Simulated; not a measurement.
The structure comes from a relaxation in the same program, started in the rocksalt type, and has space group Fm-3m. Whether it is a known phase or the ground state wasn't checked.

LuN: DFT, PBE, all-electron LAPW, Dirac equation with spin-orbit coupling. What sets it apart from a plain run of this crystal: spin-orbit coupling on.

```yaml
crystal:
  lattice:
    - [0.0, 2.3807891957, 2.3807891957]
    - [2.3807891957, 0.0, 2.3807891957]
    - [2.3807891957, 2.3807891957, 0.0]
  atoms:
    - { symbol: Lu, position: [0.0, 0.0, 0.0] }
    - { symbol: "N", position: [0.5, 0.5, 0.5] }
kpoints:
  mp_grid: { grid: [12, 12, 12] }
  band_path:
    path:
      - [0.0, 0.0, 0.0]
      - [0.5, 0.0, 0.5]
      - [0.625, 0.25, 0.625]
      - [0.375, 0.375, 0.75]
      - [0.0, 0.0, 0.0]
      - [0.5, 0.5, 0.5]
      - [0.5, 0.25, 0.75]
      - [0.5, 0.0, 0.5]
    npoints: 5
scf:
  occupations: { method: fermi_dirac, width: 0.05 }
hamiltonian:
  xc: pbe
  pseudopotentials: { kind: all_electron, lapw: { basis_error: 0.0005 } }
output:
  forces: true
  stress: true
  eigenvalues: true
magnetization:
  noncollinear: true
  spin_orbit: true
```

Output (standing set-up lines are left out):

```
LAPW: plane waves up to 9.342 Å⁻¹, error target 5.0e-4 eV per atom; Dirac's equation on spinors; N in spheres of 1.011 Å, 7 of its electrons in bands; Lu in spheres of 1.370 Å, 41 of its electrons in bands
Pseudopotential: Lu, LAPW, valence charge 41, Dirac's equation, gaussian nucleus
Pseudopotential: N, LAPW, valence charge 7, Dirac's equation, gaussian nucleus
non-collinear run that drives no moment, with spin-orbit: no starting moment large enough to seed its density (crystal.atoms[].spin), no starting occupations that ask for one, no magnetisation constraint and no magnetic field, so the semilocal B_xc is pinned to zero
Basis set: ecut = 332.484082517683 eV, 339 PW (Γ), exchange–correlation at level 2
Bands: 58, of which v1, the nominal top of the filled ones, is band 48 counted from 1 (47 counted from 0)
Symmetry: 48 space group operations + 48 with time reversal
Magnetic group: BNS 225.117 (UNI 1619), of the structure as read, at distance tolerance 3.0e-5 Å
iter 1 solved again at ethr=1.20e-2 eV; its pass at ethr=1.00e-1 eV (dr2=5.74e0 eV) is discarded
SCF iter   1: F=—  HF=-398223.104764 eV  |F-HF|=—  |Δ(HF+E_count)|=         —  Δρ=1.22e-1  dr2=5.74e0  dr2_m=0.00e0 (ungated)  ethr=1.20e-2  |M|=0.00e0 ∫|m|=0.00e0 μB  β_m=0.30  ⟨swp⟩=2.0  Hψ=25690  notcnv=0
preconditioner: auto → none  [insulator: Δε(μ)=0.504 eV  Ē_g=14.498 eV  σ=0.050 eV  W_gap=0.98  n_scr=14 (ndim 8)  ℏωp=37.8 eV  f_vac=0.000  D(μ)=0.00/eV (n_scr^D=0)  ε∞_Penn≈7.8]
iter 2 solved again at ethr=8.97e-5 eV; its pass at ethr=1.20e-2 eV (dr2=4.31e-2 eV) is discarded
SCF iter   2: F=—  HF=-398220.837766 eV  |F-HF|=—  |Δ(HF+E_count)|=    2.27e0  Δρ=1.66e-2  dr2=4.29e-2  dr2_m=0.00e0 (ungated)  ethr=8.97e-5  |M|=0.00e0 ∫|m|=0.00e0 μB  β_m=0.29  ⟨swp⟩=2.0  Hψ=21258  notcnv=0
preconditioner: auto → Kerker (q_TF=auto, 3.003 Å⁻¹)  [metal: Δε(μ)=0.078 eV  Ē_g=15.352 eV  σ=0.050 eV  W_gap=0.36  n_scr=14 (ndim 8)  ℏωp=37.8 eV  f_vac=0.000  D(μ)=0.09/eV (n_scr^D=0)]
spin=Noncollinear: Kerker preconditioning applied to the charge; magnetization (m_x, m_y, m_z) channels mix plain (no charge-response kernel on spin).
SCF iter   3: F=—  HF=-398220.776118 eV  |F-HF|=—  |Δ(HF+E_count)|=         —  Δρ=2.21e-2  dr2=1.82e-1  dr2_m=0.00e0 (ungated)  ethr=8.94e-5  |M|=0.00e0 ∫|m|=0.00e0 μB  β_m=0.35  ⟨swp⟩=2.8  Hψ=13582  notcnv=0
the basis was enlarged: its passes take 14.1 MiB over the memory plan, 1 of 1 planned eigensolver slots
SCF iter   4: F=—  HF=-398220.767119 eV  |F-HF|=—  |Δ(HF+E_count)|=   9.00e-3  Δρ=1.60e-2  dr2=9.68e-2  dr2_m=0.00e0 (ungated)  ethr=8.94e-5  |M|=0.00e0 ∫|m|=0.00e0 μB  β_m=0.35  ⟨swp⟩=2.0  Hψ=12672  notcnv=0
SCF iter   5: F=—  HF=-398220.753016 eV  |F-HF|=—  |Δ(HF+E_count)|=   1.41e-2  Δρ=3.33e-3  dr2=2.48e-3  dr2_m=0.00e0 (ungated)  ethr=8.94e-5  |M|=0.00e0 ∫|m|=0.00e0 μB  β_m=0.67  ⟨swp⟩=2.0  Hψ=12058  notcnv=0
SCF iter   6: F=—  HF=-398220.755713 eV  |F-HF|=—  |Δ(HF+E_count)|=   2.70e-3  Δρ=3.13e-3  dr2=3.85e-3  dr2_m=0.00e0 (ungated)  ethr=5.17e-6  |M|=0.00e0 ∫|m|=0.00e0 μB  β_m=0.60  ⟨swp⟩=2.1  Hψ=12688  notcnv=0
SCF iter   7: F=—  HF=-398220.755297 eV  |F-HF|=—  |Δ(HF+E_count)|=   4.15e-4  Δρ=8.39e-4  dr2=2.78e-4  dr2_m=0.00e0 (ungated)  ethr=5.17e-6  |M|=0.00e0 ∫|m|=0.00e0 μB  β_m=0.80  ⟨swp⟩=2.0  Hψ=12676  notcnv=0
SCF iter   8: F=—  HF=-398220.755255 eV  |F-HF|=—  |Δ(HF+E_count)|=   4.26e-5  Δρ=1.24e-4  dr2=2.96e-6  dr2_m=0.00e0 (ungated)  ethr=5.79e-7  |M|=0.00e0 ∫|m|=0.00e0 μB  β_m=0.90  ⟨swp⟩=2.0  Hψ=12676  notcnv=0
SCF iter   9: F=—  HF=-398220.755258 eV  |F-HF|=—  |Δ(HF+E_count)|=   3.81e-6  Δρ=4.57e-5  dr2=6.23e-7  dr2_m=0.00e0 (ungated)  ethr=6.17e-9  |M|=0.00e0 ∫|m|=0.00e0 μB  β_m=0.95  ⟨swp⟩=3.0  Hψ=13090  notcnv=0
SCF iter  10: F=-398220.755259 eV  HF=-398220.755259 eV  |F-HF|=4.31e-9  |Δ(HF+E_count)|=   1.04e-7  Δρ=7.30e-6  dr2=2.03e-8  dr2_m=0.00e0 (ungated)  ethr=1.30e-9  |M|=0.00e0 ∫|m|=0.00e0 μB  ⟨swp⟩=3.0  Hψ=13056  notcnv=0
SCF 1 converged in 10 iterations: F = -398220.755259 eV  dr2 = 2.03e-8
NSCF: frozen V_eff on 36 k-points
SCF converged after 10 iterations
Magnetization: |M| = 0.0000 μB,  M = (+0.0000, +0.0000, +0.0000) μB
Absolute magnetization: 0.0000 μB (∫|m|)
  site 0: m = (+0.0000, +0.0000, +0.0000) μB, |m| = 0.0000 μB  (R = 1.37 Å)
  site 1: m = (+0.0000, +0.0000, +0.0000) μB, |m| = 0.0000 μB  (R = 1.01 Å)
Free energy (F): -398220.755259 eV
Harris-Foulkes:  -398220.755259 eV  (|F-HF|=4.31e-9)
Internal energy: -398220.754694 eV  (E = F + TS)
E sigma→0 (E₀):  -398220.754976 eV
Entropy (-TS):   -0.000565 eV (-0.282 meV/atom)
Fermi energy:    18.120684 eV
--- Per-component energies (eV) ---
  E_band       = -4205.616154
  E_kinetic    = 443582.401360
  E_xc         = -8415.060403
  E_electrostatic = -833388.095651  (all electrons and nuclei)
  E_smearing   = -0.000565  (= −TS)
  E_closure    = 0.000000  (closes the sum)
  Σ components = -398220.755259   (vs F -398220.755259, Δ=0.00e0)
  Basis errors (estimates in eV, not in F): energy 1.7e-4 per atom: plane waves 1.5e-4 (8.7e-5 summed), levels above the bands 7.5e-51, relativity 9.8e-8, radial functions 2.0e-5, core shells 2.1e-7; eigenvalues (radial functions only) 7.3e-7; not estimated: angular momenta, meshes, grids; target (lapw.basis_error) 5.0e-4; muffin-tin radii N 1.011 Å, Lu 1.370 Å
--- Forces (eV/Å), atoms counted from 1 ---
  atom   1  Lu     0.00000000    -0.00000000     0.00000000
  atom   2  N     -0.00000000     0.00000000     0.00000000
  max |Σ_I F_I| component: 4.63e-29 eV/Å
--- Stress (GPa, compression-positive) ---
       -0.502804       0.000000       0.000000
        0.000000      -0.502804       0.000000
        0.000000       0.000000      -0.502804
  P = ⅓ Tr σ = -0.5028 GPa (-5.028 kbar)
--- Band table (eV; the first three rows and the last of 72) ---
  k-point 0: bands = ["-372.0924", "-372.0924", "-357.1051", "-357.1051", "-317.8553", "-317.8553", "-317.8553", "-317.8553", "-172.9834", "-172.9834", "-172.9834", "-172.9834", "-163.0850", "-163.0850", "-163.0767", "-163.0767", "-163.0767", "-163.0767", "-36.3819", "-36.3819", "-11.9330", "-11.9330", "-4.9815", "-4.9815", "-4.9815", "-4.9815", "4.1138", "4.1138", "13.8939", "13.8939", "13.8939", "13.8939", "14.0141", "14.0141", "15.1287", "15.1287", "15.4645", "15.4645", "15.4645", "15.4645", "15.5124", "15.5124", "18.1675", "18.1675", "18.1867", "18.1867", "18.1867", "18.1867", "21.2442", "21.2442", "21.2442", "21.2442", "21.4803", "21.4803", "21.4999", "21.4999", "23.6044", "23.6044"]
  k-point 1: bands = ["-372.0924", "-372.0924", "-357.1051", "-357.1051", "-317.8553", "-317.8553", "-317.8553", "-317.8553", "-172.9834", "-172.9834", "-172.9834", "-172.9834", "-163.0850", "-163.0850", "-163.0767", "-163.0767", "-163.0767", "-163.0767", "-36.3788", "-36.3788", "-11.9460", "-11.9460", "-5.0386", "-5.0386", "-4.9873", "-4.9873", "4.2444", "4.2444", "13.8878", "13.8878", "13.8977", "13.8977", "14.0137", "14.0137", "15.1127", "15.1127", "15.4483", "15.4483", "15.4576", "15.4576", "15.5120", "15.5120", "17.6381", "17.6381", "17.8981", "17.8981", "17.9098", "17.9098", "21.3240", "21.3240", "21.4575", "21.4575", "21.6372", "21.6372", "22.0433", "22.0433", "23.9894", "23.9894"]
  k-point 2: bands = ["-372.0924", "-372.0924", "-357.1051", "-357.1051", "-317.8553", "-317.8553", "-317.8553", "-317.8553", "-172.9834", "-172.9834", "-172.9834", "-172.9834", "-163.0850", "-163.0850", "-163.0767", "-163.0767", "-163.0767", "-163.0767", "-36.3703", "-36.3703", "-11.9817", "-11.9817", "-5.1879", "-5.1879", "-5.0031", "-5.0031", "4.6025", "4.6025", "13.8654", "13.8654", "13.9104", "13.9104", "14.0132", "14.0132", "15.0345", "15.0345", "15.3936", "15.3936", "15.4398", "15.4398", "15.5139", "15.5139", "16.6395", "16.6395", "17.2646", "17.2646", "17.3207", "17.3207", "21.4781", "21.4781", "22.0138", "22.0138", "22.1456", "22.1456", "23.1608", "23.1608", "24.9657", "24.9657"]
  k-point 71: bands = ["-372.0924", "-372.0924", "-357.1051", "-357.1051", "-317.8553", "-317.8553", "-317.8553", "-317.8553", "-172.9834", "-172.9834", "-172.9834", "-172.9834", "-163.0850", "-163.0850", "-163.0767", "-163.0767", "-163.0767", "-163.0767", "-36.3197", "-36.3197", "-12.1745", "-12.1745", "-5.5653", "-5.5653", "-5.4334", "-5.4334", "5.4555", "5.4555", "13.9165", "13.9165", "14.0109", "14.0109", "14.0288", "14.0288", "14.9983", "14.9983", "15.4149", "15.4149", "15.4816", "15.4816", "15.5487", "15.5487", "15.7287", "15.7287", "15.9110", "15.9110", "16.1534", "16.1534", "22.2797", "22.2797", "22.3816", "22.3816", "26.1607", "26.1607", "26.9854", "26.9854", "27.0626", "27.0626"]
```

Timing: the run behind this (2 atoms in its input) needed 4.3 min of wall time on one thread (processor not recorded). The program was a development build.
